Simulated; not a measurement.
Computed with an electronic-structure code (plane waves, PAW, 420 eV cutoff): PBEsol, scalar-relativistic, no spin polarisation, Γ-centred 10×10×10 mesh, 0.05 eV Gaussian smearing. The datasets are the program's generated set soft_2.

A compound XN has these computed properties.

| Property | Result |
| --- | --- |
| Space group | P-6m2 (No. 187) |
| Conventional cell | a = 3.518 Å, b = 3.518 Å, c = 3.205 Å, α = 90.00°, β = 90.00°, γ = 120.00° |
| Volume | 17.17 Å³/atom |
| Band gap | zero (metallic) |
| Density of states at the Fermi level | 0.11 states/(eV·atom) |
| f electrons (orthogonalised atomic orbitals) | X 0.33 |
| Formation energy from the elements (0 K, uncorrected) | -1.14 eV/atom |
| Bulk modulus (Birch–Murnaghan) | 119 GPa |
| Pressure derivative B0′ | 3.6 |

Sites: X on 1a, N on 1f.

Task: Which element is X?
A. Pr
B. Cs
C. La
D. Ce

Result: C. X is La, so the compound is LaN.

The start was a prototype's sites filled with these elements. The Crystallography Open Database lists the compound in space group Fm-3m (rock salt), so this is a trial structure.

Scalar-relativistic only: spin–orbit splittings of the heavy atoms' levels are missing.

Wall times with 2 atoms in the input, where recorded: PBEsol single point, 7.7 s; PBEsol fixed-volume relaxation (4 runs), 7.8 to 8.3 s each. They ran on 4 threads (processor not recorded). This isn't a like-for-like benchmark. The program was a development build.
